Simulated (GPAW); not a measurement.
# HoTe (F-43m) in GPAW: single point with PBE

Aim: the single point of HoTe with PBE.

Program: GPAW 26.7.0. These are calculated values, not measurements. Logs are shortened: lines on timing, memory, paths and dates and some standing lists are left out, and cuts for length are marked. The log counts tension as positive stress, the text compression.

## 1. The crystal as given

The structure is cubic, space group F-43m (No. 216). The conventional cell has a = 6.711 Å, b = 6.711 Å, c = 6.711 Å, α = 90.00°, β = 90.00°, γ = 90.00°. Ho (site symmetry -43m) has 4 Te at 2.91 Å as nearest neighbours. Te (site symmetry -43m) has 4 Ho at 2.91 Å as nearest neighbours.

The cell comes from a database or a generator and needn't be the stable form of this composition.

## 2. Single point, PBE, collinear spin, random start

The input, run.py:

```python
from ase.dft.bandgap import bandgap
from ase.io import read, write
from ase.units import GPa
from gpaw import GPAW, PW

atoms = read('HoTe.xyz')
atoms.set_initial_magnetic_moments([4.68, 0.0])

calc = GPAW(mode=PW(800),
            xc='PBE',
            kpts={'size': (5, 5, 5), 'gamma': True},
            occupations={'name': 'methfessel-paxton', 'order': 0, 'width': 0.05},
            nbands=27,
            convergence={'density': 1e-05, 'energy': 1e-05},
            maxiter=150,
            txt='gpaw.txt')
atoms.calc = calc
energy = atoms.get_potential_energy()
forces = atoms.get_forces()
stress = atoms.get_stress()
calc.write('gs.gpw')
write('result.traj', atoms)
print(f'Energy: {energy:.6f} eV')
print('Forces (eV/A):')
print(forces.round(4))
print('Stress (GPa):', (stress / GPa).round(3))
print('Moments:', calc.get_magnetic_moments().round(3))
print('Fermi level:', round(calc.get_fermi_level(), 4), 'eV')
print(f'Gap: {bandgap(calc)[0]:.4f} eV, direct: {bandgap(calc, direct=True)[0]:.4f} eV')
```

The input, HoTe.xyz:

```xyz
2
Lattice="0.0000000000 3.3553958400 3.3553958400 3.3553958400 0.0000000000 3.3553958400 3.3553958400 3.3553958400 0.0000000000" Properties=species:S:1:pos:R:3 pbc="T T T"
Ho     0.0000000000      0.0000000000      0.0000000000
Te     1.6776979200      1.6776979200      1.6776979200
```

Potentials or basis: GPAW PAW data sets (gpaw-data 1.2.1), pw.

The run is started by

```console
OMP_NUM_THREADS=1 python run.py
```

gpaw.txt:

```text
__  _  _
 | _ |_)|_||  |
 |__||  | ||/\| - 26.7.0

Input parameters:
  mode=PW(ecut=800.0),
  convergence={'density': 1e-05, 'energy': 1e-05},
  kpts=MonkhorstPack(size=(5, 5, 5), gamma=True),
  maxiter=150,
  nbands=27,
  occupations=Occupations(name='methfessel-paxton', order=0, width=0.05),
  xc=XC(name='PBE')

Diagonalizing LCAO Hamiltonian
Converting LCAO to pw mode

            Te

       Ho

Atoms  # Å, Bohr magnetons
|   | symbol |        x |        y |        z |    initial magnetic moments |
|---|--------|----------|----------|----------|-----------------------------|
| 0 |     Ho | 0.000000 | 0.000000 | 0.000000 | ( 0.0000,  0.0000,  4.6800) |
| 1 |     Te | 1.677698 | 1.677698 | 1.677698 | ( 0.0000,  0.0000,  0.0000) |

Unit cell  # Å
| periodic |        x |        y |        z |  lengths |    angles |
|----------|----------|----------|----------|----------|-----------|
|      yes | 0.000000 | 3.355396 | 3.355396 | 4.745246 | 60.000000 |
|      yes | 3.355396 | 0.000000 | 3.355396 | 4.745246 | 60.000000 |
|      yes | 3.355396 | 3.355396 | 0.000000 | 4.745246 | 60.000000 |

Number of symmetries: 24
Symmetry operations  # r_c * U_cc + t_c -> r_c
|    | kind |            matrix            |
|----|------|------------------------------|
|  0 |  E   |  1, 0, 0,  0, 1, 0,  0, 0, 1 |
|  1 |  σ   |  1, 0, 0,  0, 0, 1,  0, 1, 0 |
|  2 |  σ   |  1, 0,-1,  0, 1,-1,  0, 0,-1 |
|  3 |  C3  |  1, 0,-1,  0, 0,-1,  0, 1,-1 |
|  4 |  C3  |  1,-1, 0,  0,-1, 1,  0,-1, 0 |
|  5 |  σ   |  1,-1, 0,  0,-1, 0,  0,-1, 1 |
|  6 |  σ   |  0, 1, 0,  1, 0, 0,  0, 0, 1 |
|  7 |  C3  |  0, 1, 0,  0, 0, 1,  1, 0, 0 |
|  8 |  C2  |  0, 1,-1,  1, 0,-1,  0, 0,-1 |
|  9 |  S4  |  0, 1,-1,  0, 0,-1,  1, 0,-1 |
| 10 |  C3  |  0, 0, 1,  1, 0, 0,  0, 1, 0 |
| 11 |  σ   |  0, 0, 1,  0, 1, 0,  1, 0, 0 |
| 12 |  S4  |  0, 0,-1,  1, 0,-1,  0, 1,-1 |
| 13 |  C3  |  0, 0,-1,  0, 1,-1,  1, 0,-1 |
| 14 |  S4  |  0,-1, 1,  1,-1, 0,  0,-1, 0 |
| 15 |  C2  |  0,-1, 1,  0,-1, 0,  1,-1, 0 |
| 16 |  C3  |  0,-1, 0,  1,-1, 0,  0,-1, 1 |
| 17 |  S4  |  0,-1, 0,  0,-1, 1,  1,-1, 0 |
| 18 |  S4  | -1, 1, 0, -1, 0, 1, -1, 0, 0 |
| 19 |  C3  | -1, 1, 0, -1, 0, 0, -1, 0, 1 |
| 20 |  C3  | -1, 0, 1, -1, 1, 0, -1, 0, 0 |
| 21 |  S4  | -1, 0, 1, -1, 0, 0, -1, 1, 0 |
| 22 |  σ   | -1, 0, 0, -1, 1, 0, -1, 0, 1 |
| 23 |  C2  | -1, 0, 0, -1, 0, 1, -1, 1, 0 |

BZ-sampling:
  Number of BZ points: 125
  Number of IBZ points: 10

  Monkhorst-Pack size: [5, 5, 5]
  Monkhorst-Pack shift: [0, 0, 0]

K-points  # in reciprocal-cell coordinates
|   |                                coordinates |     weight |
|---|--------------------------------------------|------------|
| 0 | (  0.00000000,   0.00000000,   0.00000000) | 0.00800000 |
| 1 | (  0.20000000,   0.20000000,   0.00000000) | 0.04800000 |
| 2 | (  0.20000000,   0.20000000,   0.20000000) | 0.06400000 |
| 3 | (  0.40000000,   0.20000000,  -0.20000000) | 0.19200000 |
| 4 | (  0.40000000,   0.20000000,   0.20000000) | 0.09600000 |
| 5 | (  0.40000000,   0.40000000,  -0.40000000) | 0.19200000 |
| 6 | (  0.40000000,   0.40000000,  -0.20000000) | 0.09600000 |
| 7 | (  0.40000000,   0.40000000,   0.00000000) | 0.04800000 |
| 8 | (  0.40000000,   0.40000000,   0.20000000) | 0.19200000 |
| 9 | (  0.40000000,   0.40000000,   0.40000000) | 0.06400000 |

Plane wave coefficients: 3904
Cutoff: 800.0 eV

Spin-components: 2 (collinear spins)
Bands:           27
Projectors:      13
Spin-degeneracy: 1
Datatype:        complex128

Parallelization:
  kpt:    1
  domain: 1
  band:   1

Density:
  Valence electrons: 27.0
  Components: 2
  Grid points: [32 32 32]
  Charge: 0.0  # |e|

Potential:
  Grid points: [32 32 32]

species:
  Ho:
    name:    Holmium
    Z:       67.0
    valence: 21
    core:    46
    charge:  0.0  # [|e|]
    compensation charges:
      type: gauss
      rc: 0.35  # [Å]
      lmax: 2
    cutoffs:
      filter: 1.17  # [Å]
      core: 1.75  # [Å]
    projectors
    | kind |    occ | energy [eV] | rcut [Å] |
    |------|--------|-------------|----------|
    |   5s |  2.000 |     -50.378 |    1.164 |
    |   6s |  2.000 |      -3.789 |    1.164 |
    |   5p |  6.000 |     -25.868 |    1.164 |
    |   6p |  0.000 |      -1.147 |    1.164 |
    |   5d |  0.000 |      -1.042 |    1.164 |
    |   4f | 11.000 |      -3.138 |    1.164 |
    |    d |        |      26.169 |    1.164 |
    |    f |        |      24.074 |    1.164 |

    Using partial waves for Ho as LCAO basis

  Te:
    name:    Tellurium
    Z:       52.0
    valence: 6
    core:    46
    charge:  0.0  # [|e|]
    compensation charges:
      type: gauss
      rc: 0.36  # [Å]
      lmax: 2
    cutoffs:
      filter: 2.09  # [Å]
      core: 3.17  # [Å]
    projectors
    | kind |    occ | energy [eV] | rcut [Å] |
    |------|--------|-------------|----------|
    |   5s |  2.000 |     -15.089 |    1.180 |
    |   5p |  4.000 |      -5.955 |    1.196 |
    |    s |        |      12.123 |    1.180 |
    |    p |        |      21.256 |    1.196 |
    |    d |        |       0.000 |    1.238 |

    Using partial waves for Te as LCAO basis

Reference energy: -528097.642946  # eV

eigensolver:
  PPCG
  Converge bands: occupied
  niter=2

density mixing:
  MSR1-Mixer
  Pratt-step length: 0.05
  Maximum mixing coefficient: 0.75
  Old densities: 10
  SVD Regularization: 0.005
  Good broyden scale: 1.0
  Trust region scale: 1.0
  Backstep threshold: 4.0
  History deletion threshold: 6.0
  Fourier metric: weight=20.0, sigma=0.015

occupation numbers:
  Methfessel-Paxton:
    width: 0.0500  # eV
    order: 0

poisson solver:
  ecut: 6400.0  # eV

xc functional:
  name: PBE with 2 nearest neighbor stencil

convergence criteria:
- Maximum integral of absolute [dens]ity change: 1e-05 electrons / valence electron
- Maximum [total energy] change in last 3 cyles: 1e-05 eV / valence electron
- Maximum integral of absolute [eigenst]ate change: 4e-08 eV^2 / valence electron
maximum number of iterations: 150

SCF iterations
|iter     | |      energy | eigst |  dens |  magmom |
|---------|-|-------------|-------|-------|---------|
|iter:   1| |  -55.271603 | +0.34 |       |  +4.3952|
|iter:   2| |  -29.575884 | -0.99 | -0.31 |  +4.2226|
|iter:   3| | -297.759965 | +0.67 | -0.36 |  +1.3431|
|iter:   4| |  -42.197696 | +0.43 | -0.02 |  +1.4520|
|iter:   5| | -113.145325 | +0.94 | -0.14 |  +1.7351|
|iter:   6| |  -44.066193 | -0.32 | -0.34 |  +1.0937|
|iter:   7| |   -8.242394 | +0.03 | -0.46 |  +0.4263|
|iter:   8| |   -8.681906 | -0.76 | -0.83 |  +1.1413|
|iter:   9| |   -9.065096 | -2.43 | -0.85 |  +2.1078|
|iter:  10| |   -8.858376 | -1.45 | -0.94 |  +3.0758|
|iter:  11| |   -9.130828 | -1.74 | -1.22 |  +3.0293|
[... 4 lines left out ...]
|iter:  16| |   -9.047352 | -3.09 | -1.86 |  +3.2523|
|iter:  17| |   -8.904833 | -3.51 | -1.70 |  +3.2275|
|iter:  18| |   -8.906767 | -3.89 | -2.01 |  +3.2701|
|iter:  19| |   -8.908370 | -4.51 | -2.47 |  +3.2553|
|iter:  20| |   -8.910073 | -4.55 | -2.29 |  +3.2095|
|iter:  21| |   -8.912708 | -4.55 | -2.56 |  +3.1600|
|iter:  22| |   -8.914663 | -5.01 | -2.43 |  +3.1132|
|iter:  23| |   -8.920121 | -3.76 | -2.62 |  +2.8821|
|iter:  24| |   -8.917417 | -4.25 | -2.05 |  +3.0010|
|iter:  25| |   -8.917346 | -5.56 | -3.16 |  +3.0154|
|iter:  26| |   -8.917430c| -6.07 | -3.27 |  +3.0070|
|iter:  27| |   -8.917406c| -6.82 | -3.92 |  +3.0122|
|iter:  28| |   -8.917407c| -6.87 | -3.47 |  +3.0061|
|iter:  29| |   -8.917443c| -7.31 | -4.31 |  +3.0059|
|iter:  30| |   -8.917425c| -7.66c| -4.32 |  +3.0054|
|iter:  31| |   -8.917425c| -8.11c| -4.74 |  +3.0057|
|iter:  32| |   -8.917425c| -9.17c| -5.38c|  +3.0057|

Converged in 32 steps
Energy contributions relative to reference atoms: (reference = -528097.642946)

Energy contributions:
  Kinetic:          -9.153615
  Coulomb:           8.472568
  Zero:              0.733345
  External:          0.000000
  Xc:               -8.943105
  Entropy:          -0.053236
  Spinorbit:         0.000000
  ----------------------------
  Free energy:      -8.944043
  Extrapolated:     -8.917425

dipole moment: (-38.061481, -38.061481, -38.061481)  # |e|*Ang

Total magnetic moment: (0.000000, 0.000000, 3.005707)

Local magnetic moments
|        x |        y |         z |
|----------|----------|-----------|
| 0.000000 | 0.000000 |  3.265509 |  # Ho   0
| 0.000000 | 0.000000 | -0.004048 |  # Te   1

Fermi level: 6.259
Eigenvalues  # (at kpt = [0.000, 0.000, 0.000])
| band index |      eig [eV] | occ [0-1] |      eig [eV] | occ [0-1] |
|------------|---------------|-----------|---------------|-----------|
|          0 |       -42.097 |     1.000 |       -40.681 |     1.000 |
|        ... |               |           |               |           |
|          4 |        -5.995 |     1.000 |        -6.009 |     1.000 |
|          5 |         2.739 |     1.000 |         2.811 |     1.000 |
|          6 |         2.739 |     1.000 |         2.811 |     1.000 |
|          7 |         2.739 |     1.000 |         2.811 |     1.000 |
|          8 |         3.661 |     1.000 |         5.778 |     1.000 |
|          9 |         3.661 |     1.000 |         6.268 |     0.394 |
[... 8 lines left out ...]
|         18 |        11.039 |     0.000 |        11.079 |     0.000 |
|         19 |        11.039 |     0.000 |        11.079 |     0.000 |
|        ... |               |           |               |           |
|         26 |        16.647 |     0.000 |        16.542 |     0.000 |

No gap
No difference between direct/indirect transitions

Forces  # eV/Ang
|        x |        y |       z |
|----------|----------|---------|
|  0.00000 |  0.00000 | 0.00000 |  # Ho   0
| -0.00000 | -0.00000 | 0.00000 |  # Te   1

Stress tensor  # eV/Ang^3
|         x |         y |         z |
|-----------|-----------|-----------|
| -0.035439 | -0.000000 | -0.000000 |
| -0.000000 | -0.035439 | -0.000000 |
| -0.000000 | -0.000000 | -0.035439 |

# Writing to gs.gpw (mode='')
```

Run time: 2.1 min. Hardware: 1 thread of Arm Neoverse V1, shared host; peak memory 0.26 GiB.

Results:

| Property | Result |
| --- | --- |
| Free energy | -8.9440 eV |
| Pressure | 5.7 GPa |
| Band gap on the k mesh | none (metal or under the smearing width) |
| Net moment | 3.01 μB per cell |
| Site moments | Ho +3.27; Te -0.00 μB |

Caveat: one-centre terms of the f shell are cut off; the magnetic or orbital state may not be the lowest; spin-orbit coupling is left out, which moves the levels of the heavy elements; without U or exact exchange the f levels are misplaced, which can close gaps and shift moments and volumes. The state reached can hang on the start; a lower one may exist.
